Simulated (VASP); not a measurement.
# How k-mesh and precision settings change a VASP run on MgS (Niningerite)

How sensitive are energy, pressure and forces of MgS (Niningerite) to the k-mesh and precision settings? The atoms are off their equilibrium sites, so that forces can be compared too. The series runs use PBE. The k-mesh tried: 2 2 2; 3 3 3; 4 4 4; 5 5 5; 6 6 6; 9 9 9; 11 11 11; 14 14 14. The precision settings tried: PREC = Low; PREC = Medium; PREC = Normal; PREC = Single; PREC = Accurate; LREAL = Auto; ADDGRID = .TRUE.; LASPH = .TRUE.. The atoms of the start are displaced at random from the sites of a Fm-3m cell.

Method: PBE; plane waves and PAW (Mg, S), in VASP 6.6.1.

## Step 1: Set-up

Symmetry: Cm, No. 8, monoclinic system. That holds within 0.01 Å; VASP, at its tighter tolerance, finds 1 operation. Conventional cell: a = 6.373 Å, b = 3.679 Å, c = 3.679 Å, α = 90.00°, β = 125.26°, γ = 90.00°. Mg has 6 S at 2.52 to 2.69 Å nearest. S has 6 Mg at 2.52 to 2.69 Å nearest. Farther neighbours and most contacts between anions are not listed. That group holds within 0.01 Å; judged at 0.001 Å it is P1 (No. 1).

Coordinates:

```xyz
2
Lattice="0.0000 2.6016 2.6016 2.6016 0.0000 2.6016 2.6016 2.6016 0.0000" Properties=species:S:1:pos:R:3 pbc="T T T"
Mg    0.0345    0.0230    0.0075
S     2.5500    2.6097    2.6187
```

## Step 2: K-mesh: 2 2 2

The sum over the zone converges with the mesh, fast for insulators and slowly for metals. PBE, the usual starting point, adds the gradient of the density.

The input, INCAR:

```
SYSTEM = MgS
PREC = Accurate
ENCUT = 400
EDIFF = 1E-06
NELM = 100
ISMEAR = -1
SIGMA = 0.05
LREAL = .FALSE.
ALGO = Normal
GGA = PE
NBANDS = 10
LORBIT = 11
LWAVE = .FALSE.
LCHARG = .FALSE.
NCORE = 2
ISIF = 2
```

The input, POSCAR:

```
MgS
1.0
    0.0000000000      2.6016500000      2.6016500000
    2.6016500000      0.0000000000      2.6016500000
    2.6016500000      2.6016500000      0.0000000000
Mg S
1 1
Direct
   -0.0007690000      0.0036530000      0.0096220000
    0.5147500000      0.4917960000      0.4883340000
```

The input, KPOINTS:

```
Automatic mesh
0
Gamma
2 2 2
0 0 0
```

PAW data sets: Mg and S (PBE family, release 64).

Started as:

```
mpirun -np 2 vasp_std
```

Log:

```text
[banner, memory and clock lines left out]
running    2 mpi-ranks, on    1 nodes
 distrk:  each k-point on    2 cores,    1 groups
 distr:  one band on    2 cores,    1 groups

 POSCAR found type information on POSCAR MgS
 POSCAR found :  2 types and       2 ions
 LDA part: xc-table for (Slater+PW92), standard interpolation
 POSCAR, INCAR and KPOINTS ok, starting setup
 FFT: planning ... GRIDC
 FFT: planning ... GRID_SOFT
 FFT: planning ... GRID
 WAVECAR not read
 entering main loop
       N       E                     dE             d eps       ncg     rms          rms(c)
DAV:   1     0.202906140204E+02    0.20291E+02   -0.32179E+03   168   0.529E+02
DAV:   2    -0.677657918314E+01   -0.27067E+02   -0.24823E+02   210   0.960E+01
DAV:   3    -0.781396582799E+01   -0.10374E+01   -0.10367E+01   224   0.209E+01
DAV:   4    -0.781808818662E+01   -0.41224E-02   -0.41222E-02   198   0.151E+00
DAV:   5    -0.781811683265E+01   -0.28646E-04   -0.28646E-04   244   0.117E-01    0.431E+00
DAV:   6    -0.717012813901E+01    0.64799E+00   -0.11978E+00   160   0.507E+00    0.381E+00
DAV:   7    -0.709043017184E+01    0.79698E-01   -0.37439E-01   164   0.300E+00    0.297E+00
DAV:   8    -0.709702830692E+01   -0.65981E-02   -0.23473E-02   172   0.115E+00    0.962E-01
DAV:   9    -0.709675364584E+01    0.27466E-03   -0.73958E-04   184   0.182E-01    0.303E-01
DAV:  10    -0.709690257443E+01   -0.14893E-03   -0.18127E-04   180   0.956E-02    0.772E-03
DAV:  11    -0.709690841074E+01   -0.58363E-05   -0.62417E-06   218   0.186E-02    0.914E-03
DAV:  12    -0.709690861666E+01   -0.20591E-06   -0.26007E-07   112   0.361E-03
   1 F= -.70969086E+01 E0= -.70969086E+01  d E =-.728432E-10
```

Elapsed: 1.6 s, on 2 MPI ranks of Intel Xeon Platinum 8259CL at 2.50GHz (Skylake/Cascade Lake), shared host; peak memory 0.21 GiB; 2.2 s of CPU time.

Lines that name or quote the potential files are left out of all logs, and their timing lines are given in words.

OUTCAR, selected parts (step 2):

```text
ion  position               nearest neighbor table
   1  0.999  0.004  0.010-   2 2.52   2 2.59   2 2.59   2 2.61   2 2.62   2 2.69
   2  0.515  0.492  0.488-   1 2.52   1 2.59   1 2.59   1 2.61   1 2.62   1 2.69

  LATTYP: Found a face centered cubic cell.
 ALAT       =     5.2033000000

 Subroutine GETGRP returns: Found  1 space group operations
 (whereof  1 operations were pure point group operations)

The static configuration has the point symmetry C_1 .

 Found      8 irreducible k-points:

   k-points           NKPTS =      8   k-points in BZ     NKDIM =      8   number of bands    NBANDS=     10

   dimension x,y,z NGX =    24 NGY =   24 NGZ =   24
   dimension x,y,z NGXF=    48 NGYF=   48 NGZF=   48

   ENCUT  =  400.0 eV  29.40 Ry    5.42 a.u.   6.00  6.00  6.00*2*pi/ulx,y,z

   NELECT =       8.0000    total number of electrons

 k-points in reciprocal lattice and weights: Automatic mesh
   0.00000000  0.00000000  0.00000000       0.125
   0.50000000  0.00000000  0.00000000       0.125
   0.00000000  0.50000000  0.00000000       0.125
   0.00000000  0.00000000  0.50000000       0.125
   0.50000000  0.50000000  0.50000000       0.125
   0.50000000  0.50000000  0.00000000       0.125
   0.00000000  0.50000000  0.50000000       0.125
   0.50000000  0.00000000  0.50000000       0.125

 average (electrostatic) potential at core
       1 -37.2405       2 -85.2794

 E-fermi :   5.2814

 k-point     1 :       0.0000    0.0000    0.0000
  band No.  band energies     occupation
      1      -8.5681      2.00000
      2       4.1040      2.00000
      3       4.1160      2.00000
      4       4.1170      2.00000
      5       7.6829      0.00000
      6      11.8201      0.00000
      7      11.8202      0.00000
      8      11.8329      0.00000
      9      14.2329      0.00000
    ...

 k-point     2 :       0.5000    0.0000    0.0000
  band No.  band energies     occupation
      1      -7.1990      2.00000
      2      -0.8861      2.00000
      3       3.5016      2.00000
      4       3.5092      2.00000
      5       8.4716      0.00000
      6      10.7290      0.00000
      7      10.7385      0.00000
      8      13.9584      0.00000
      9      16.1449      0.00000
    ...

 k-point     3 :       0.0000    0.5000    0.0000
  band No.  band energies     occupation
      1      -7.1988      2.00000
      2      -0.8870      2.00000
      3       3.5043      2.00000
      4       3.5080      2.00000
      5       8.4704      0.00000
      6      10.7301      0.00000
      7      10.7392      0.00000
      8      13.9583      0.00000
      9      16.1443      0.00000
    ...

  Total        1.8992859      1.7010385      1.6973143     -0.0008940      0.0000331      0.0005507
  in kB       86.4021033     77.3834553     77.2140326     -0.0406676      0.0015047      0.0250520
  external PRESSURE =      80.3331971 kB  Pullay stress =       0.0000000 kB

  energy-cutoff  :      400.00
  volume of cell :       35.22
      direct lattice vectors                 reciprocal lattice vectors
     0.000000000  2.601650000  2.601650000    -0.192185728  0.192185728  0.192185728
     2.601650000  0.000000000  2.601650000     0.192185728 -0.192185728  0.192185728
     2.601650000  2.601650000  0.000000000     0.192185728  0.192185728 -0.192185728

 POSITION                                       TOTAL-FORCE (eV/Angst)
 -----------------------------------------------------------------------------------
      0.03454      2.62468      2.60915        -0.183553     -0.029181      0.018497
      2.54996      2.60967      2.61868         0.183553      0.029181     -0.018497
 -----------------------------------------------------------------------------------
    total drift:                               -0.000144     -0.000040      0.000023

  FREE ENERGIE OF THE ION-ELECTRON SYSTEM (eV)
  ---------------------------------------------------
  free  energy   TOTEN  =        -7.0969086167 eV

  energy  without entropy=       -7.0969086166  energy(sigma->0) =       -7.09690862

 total charge
# of ion       s       p       d       tot
------------------------------------------
    1        0.102   0.129   0.048   0.278
    2        1.257   2.658   0.000   3.915
--------------------------------------------------
tot          1.359   2.787   0.048   4.193

[... 3 further parts left out ...]
```

The gap is read on the k-mesh alone, so it is an upper bound where the band edges lie off the mesh.

Numbers from this step:

```yaml
electronic_steps: 12
electrons: 8
bands: 10
irreducible_k_points: 8
symmetry_operations: 1
free_energy_toten: -7.097 eV
fermi_energy: 5.281 eV
pressure: 8.033 GPa
metallic: no
valence_top_at_k: 0, 0, 0
conduction_bottom_at_k: 0.5, 0.5, 0
least_direct_gap_at_k: 0, 0, 0
gap_on_the_k_mesh: 2.438 eV
least_direct_gap_on_the_k_mesh: 3.566 eV
```

The series starts at -3.5485 eV an atom and 8.03 GPa, after 12 cycles in 1.6 s.

## Step 3: K-mesh: 3 3 3

Edit INCAR of step 2 so:

```diff
@@ -14,3 +14,3 @@
 LCHARG = .FALSE.
-NCORE = 2
+KPAR = 2
 ISIF = 2
```

POSCAR is that of step 2.

The input, KPOINTS:

```
Automatic mesh
0
Gamma
3 3 3
0 0 0
```

Started as:

```
mpirun -np 2 vasp_std
```

Log:

```text
[banner, memory and clock lines left out]
running    2 mpi-ranks, on    1 nodes
[...]
LDA part: xc-table for (Slater+PW92), standard interpolation
 POSCAR, INCAR and KPOINTS ok, starting setup
[...]
entering main loop
       N       E                     dE             d eps       ncg     rms          rms(c)
DAV:   1     0.201985466030E+02    0.20199E+02   -0.32187E+03   280   0.530E+02
DAV:   2    -0.753131749941E+01   -0.27730E+02   -0.26780E+02   370   0.981E+01
DAV:   3    -0.873052182086E+01   -0.11992E+01   -0.11976E+01   362   0.222E+01
DAV:   4    -0.873665101187E+01   -0.61292E-02   -0.61290E-02   336   0.181E+00
[...]
DAV:  10    -0.825957014593E+01   -0.52649E-04   -0.19823E-04   324   0.769E-02    0.462E-02
DAV:  11    -0.825956487002E+01    0.52759E-05   -0.28052E-05   304   0.233E-02    0.155E-02
DAV:  12    -0.825956493611E+01   -0.66090E-07   -0.66771E-07   152   0.576E-03
   1 F= -.82595649E+01 E0= -.82595649E+01  d E =-.264068E-10
```

Wall time 2.2 s (2 MPI ranks); peak memory 0.24 GiB; 3.2 s of CPU time.

From OUTCAR (step 3):

```text
  Total        0.7280687      0.5299900      0.5262841     -0.0032458      0.0002870      0.0020503
  in kB       33.1212214     24.1102485     23.9416588     -0.1476576      0.0130543      0.0932724
  external PRESSURE =      27.0577095 kB  Pullay stress =       0.0000000 kB

 POSITION                                       TOTAL-FORCE (eV/Angst)
 -----------------------------------------------------------------------------------
      0.03454      2.62468      2.60915        -0.235107     -0.038144      0.024188
      2.54996      2.60967      2.61868         0.235107      0.038144     -0.024188
 -----------------------------------------------------------------------------------
    total drift:                               -0.000242     -0.000065      0.000026

  FREE ENERGIE OF THE ION-ELECTRON SYSTEM (eV)
  ---------------------------------------------------
  free  energy   TOTEN  =        -8.2595649361 eV

  energy  without entropy=       -8.2595649361  energy(sigma->0) =       -8.25956494

[... 1 part as in an earlier step ...]

[... 2 further parts left out ...]
[key lines of the parts left out:]
E-fermi :   4.9743
```

Against the run before the energy moves by -581.33 meV an atom and the pressure by -5.33 GPa, after 12 cycles in 2.2 s.

## Step 4: K-mesh: 4 4 4

INCAR is that of step 3.

POSCAR is that of step 3.

The input, KPOINTS:

```
Automatic mesh
0
Gamma
4 4 4
0 0 0
```

Started as:

```
mpirun -np 2 vasp_std
```

Log:

```text
[... set-up lines as in an earlier step ...]
 entering main loop
       N       E                     dE             d eps       ncg     rms          rms(c)
DAV:   1     0.186900629483E+02    0.18690E+02   -0.31808E+03   760   0.525E+02
DAV:   2    -0.780385180517E+01   -0.26494E+02   -0.24594E+02   934   0.924E+01
DAV:   3    -0.886305085091E+01   -0.10592E+01   -0.10582E+01   904   0.210E+01
DAV:   4    -0.886889756445E+01   -0.58467E-02   -0.58461E-02   848   0.185E+00
[...]
DAV:  10    -0.844278121480E+01   -0.25228E-04   -0.23831E-04   836   0.780E-02    0.495E-02
DAV:  11    -0.844277646265E+01    0.47522E-05   -0.26026E-05   794   0.241E-02    0.163E-02
DAV:  12    -0.844277646486E+01   -0.22133E-08   -0.71096E-07   500   0.571E-03
   1 F= -.84427765E+01 E0= -.84427765E+01  d E =-.816732E-10
```

Wall time 3.4 s (2 MPI ranks); peak memory 0.25 GiB; 5.4 s of CPU time.

OUTCAR, selected parts (step 4):

```text
  Total        0.4653772      0.2675464      0.2638410     -0.0039332      0.0003629      0.0024786
  in kB       21.1708886     12.1711903     12.0026259     -0.1789277      0.0165086      0.1127578
  external PRESSURE =      15.1149016 kB  Pullay stress =       0.0000000 kB

 POSITION                                       TOTAL-FORCE (eV/Angst)
 -----------------------------------------------------------------------------------
      0.03454      2.62468      2.60915        -0.246833     -0.040184      0.025491
      2.54996      2.60967      2.61868         0.246833      0.040184     -0.025491
 -----------------------------------------------------------------------------------
    total drift:                               -0.000171     -0.000057      0.000004

  FREE ENERGIE OF THE ION-ELECTRON SYSTEM (eV)
  ---------------------------------------------------
  free  energy   TOTEN  =        -8.4427764649 eV

  energy  without entropy=       -8.4427764648  energy(sigma->0) =       -8.44277646

[... 1 part as in an earlier step ...]

[... 2 further parts left out ...]
[key lines of the parts left out:]
E-fermi :   4.7976
```

Against the run before the energy moves by -91.61 meV an atom and the pressure by -1.19 GPa, after 12 cycles in 3.4 s.

## Step 5: K-mesh: 5 5 5

INCAR is that of step 4.

POSCAR is that of step 4.

The input, KPOINTS:

```
Automatic mesh
0
Gamma
5 5 5
0 0 0
```

Started as:

```
mpirun -np 2 vasp_std
```

Log:

```text
[... set-up lines as in an earlier step ...]
 entering main loop
       N       E                     dE             d eps       ncg     rms          rms(c)
DAV:   1     0.170846861855E+02    0.17085E+02   -0.31084E+03  1348   0.515E+02
DAV:   2    -0.784492710883E+01   -0.24930E+02   -0.23673E+02  1582   0.944E+01
DAV:   3    -0.888663038704E+01   -0.10417E+01   -0.10403E+01  1584   0.208E+01
DAV:   4    -0.889256391597E+01   -0.59335E-02   -0.59331E-02  1526   0.181E+00
[...]
DAV:  10    -0.847951901848E+01   -0.26764E-04   -0.19669E-04  1524   0.708E-02    0.412E-02
DAV:  11    -0.847951457722E+01    0.44413E-05   -0.23771E-05  1392   0.220E-02    0.147E-02
DAV:  12    -0.847951456833E+01    0.88854E-08   -0.72498E-07   676   0.577E-03
   1 F= -.84795146E+01 E0= -.84795146E+01  d E =-.388036E-10
```

The job ended after 4.4 s (2 MPI ranks; peak memory 0.26 GiB; 7.9 s of CPU time).

From OUTCAR (step 5):

```text
  Total        0.4041031      0.2062450      0.2025439     -0.0041619      0.0003901      0.0026244
  in kB       18.3834152      9.3824733      9.2141052     -0.1893323      0.0177482      0.1193887
  external PRESSURE =      12.3266646 kB  Pullay stress =       0.0000000 kB

 POSITION                                       TOTAL-FORCE (eV/Angst)
 -----------------------------------------------------------------------------------
      0.03454      2.62468      2.60915        -0.250068     -0.040752      0.025844
      2.54996      2.60967      2.61868         0.250068      0.040752     -0.025844
 -----------------------------------------------------------------------------------
    total drift:                               -0.000215     -0.000056      0.000019

  FREE ENERGIE OF THE ION-ELECTRON SYSTEM (eV)
  ---------------------------------------------------
  free  energy   TOTEN  =        -8.4795145683 eV

  energy  without entropy=       -8.4795145683  energy(sigma->0) =       -8.47951457

[... 1 part as in an earlier step ...]

[... 2 further parts left out ...]
[key lines of the parts left out:]
E-fermi :   4.7841
```

Against the run before the energy moves by -18.37 meV an atom and the pressure by -0.28 GPa, after 12 cycles in 4.4 s.

## Step 6: K-mesh: 6 6 6

INCAR is that of step 5.

POSCAR is that of step 5.

The input, KPOINTS:

```
Automatic mesh
0
Gamma
6 6 6
0 0 0
```

Started as:

```
mpirun -np 2 vasp_std
```

Log:

```text
[... set-up lines as in an earlier step ...]
 entering main loop
       N       E                     dE             d eps       ncg     rms          rms(c)
DAV:   1     0.175824618739E+02    0.17582E+02   -0.30836E+03  2368   0.518E+02
DAV:   2    -0.782458444282E+01   -0.25407E+02   -0.23908E+02  2914   0.939E+01
DAV:   3    -0.889112476326E+01   -0.10665E+01   -0.10650E+01  2704   0.210E+01
DAV:   4    -0.889736987779E+01   -0.62451E-02   -0.62445E-02  2784   0.191E+00
[...]
DAV:  10    -0.848784508706E+01   -0.23304E-04   -0.22891E-04  2650   0.755E-02    0.470E-02
DAV:  11    -0.848784029294E+01    0.47941E-05   -0.25797E-05  2566   0.233E-02    0.155E-02
DAV:  12    -0.848784028969E+01    0.32517E-08   -0.70545E-07  1394   0.578E-03
   1 F= -.84878403E+01 E0= -.84878403E+01  d E =-.989095E-10
```

Elapsed: 6.4 s, on 2 MPI ranks; peak memory 0.29 GiB; 12 s of CPU time.

OUTCAR, selected parts (step 6):

```text
  Total        0.3889220      0.1910271      0.1873259     -0.0042368      0.0003907      0.0026758
  in kB       17.6927980      8.6901836      8.5218100     -0.1927413      0.0177760      0.1217267
  external PRESSURE =      11.6349305 kB  Pullay stress =       0.0000000 kB

 POSITION                                       TOTAL-FORCE (eV/Angst)
 -----------------------------------------------------------------------------------
      0.03454      2.62468      2.60915        -0.251008     -0.040925      0.025942
      2.54996      2.60967      2.61868         0.251008      0.040925     -0.025942
 -----------------------------------------------------------------------------------
    total drift:                               -0.000187     -0.000033      0.000028

  FREE ENERGIE OF THE ION-ELECTRON SYSTEM (eV)
  ---------------------------------------------------
  free  energy   TOTEN  =        -8.4878402897 eV

  energy  without entropy=       -8.4878402896  energy(sigma->0) =       -8.48784029

[... 1 part as in an earlier step ...]

[... 2 further parts left out ...]
[key lines of the parts left out:]
E-fermi :   4.7095
```

Against the run before the energy moves by -4.16 meV an atom and the pressure by -0.07 GPa, after 12 cycles in 6.4 s.

## Step 7: K-mesh: 9 9 9

INCAR is that of step 6.

POSCAR is that of step 6.

The input, KPOINTS:

```
Automatic mesh
0
Gamma
9 9 9
0 0 0
```

Started as:

```
mpirun -np 2 vasp_std
```

Log:

```text
[... set-up lines as in an earlier step ...]
 entering main loop
       N       E                     dE             d eps       ncg     rms          rms(c)
DAV:   1     0.168779251602E+02    0.16878E+02   -0.31377E+03  7836   0.519E+02
DAV:   2    -0.786867617622E+01   -0.24747E+02   -0.23527E+02  9404   0.932E+01
DAV:   3    -0.889308066928E+01   -0.10244E+01   -0.10231E+01  8972   0.207E+01
DAV:   4    -0.889874944356E+01   -0.56688E-02   -0.56683E-02  8718   0.184E+00
[...]
DAV:  10    -0.849064285060E+01   -0.22533E-04   -0.22474E-04  8836   0.747E-02    0.466E-02
DAV:  11    -0.849063797439E+01    0.48762E-05   -0.24801E-05  8294   0.227E-02    0.156E-02
DAV:  12    -0.849063796739E+01    0.70011E-08   -0.75254E-07  4496   0.592E-03
   1 F= -.84906380E+01 E0= -.84906380E+01  d E =-.418182E-10
```

Elapsed: 18 s, on 2 MPI ranks; peak memory 0.41 GiB.

Parts of OUTCAR (step 7):

```text
  Total        0.3829622      0.1850556      0.1813533     -0.0042758      0.0003992      0.0026985
  in kB       17.4216739      8.4185280      8.2501032     -0.1945158      0.0181593      0.1227592
  external PRESSURE =      11.3634351 kB  Pullay stress =       0.0000000 kB

 POSITION                                       TOTAL-FORCE (eV/Angst)
 -----------------------------------------------------------------------------------
      0.03454      2.62468      2.60915        -0.251395     -0.040986      0.025993
      2.54996      2.60967      2.61868         0.251395      0.040986     -0.025993
 -----------------------------------------------------------------------------------
    total drift:                               -0.000211     -0.000049      0.000013

  FREE ENERGIE OF THE ION-ELECTRON SYSTEM (eV)
  ---------------------------------------------------
  free  energy   TOTEN  =        -8.4906379674 eV

  energy  without entropy=       -8.4906379674  energy(sigma->0) =       -8.49063797

[... 1 part as in an earlier step ...]

[... 2 further parts left out ...]
[key lines of the parts left out:]
E-fermi :   4.7360
```

Against the run before the energy moves by -1.40 meV an atom and the pressure by -0.03 GPa, after 12 cycles in 18 s.

(Continued in part 2 of 3.)

[Lines on the potential files, build, host, timing and source positions are cut from VASP's logs without a mark.]

[Logs are printed without paths, hosts, clocks, repeated set-up lines and the standing remarks that a program may print on its own settings, such as how far it seeks lower states.]

[Hosts, paths, dates, database ids (printed as entryN), source tags and the programs' standing remarks are cut or masked in the printed files.]

[A measured line is paired with the nearest computed mode of its activity, which favours agreement.]

[In band tables of VASP the shares of atoms and orbitals are scaled to a sum of 1 inside the atoms' spheres.]
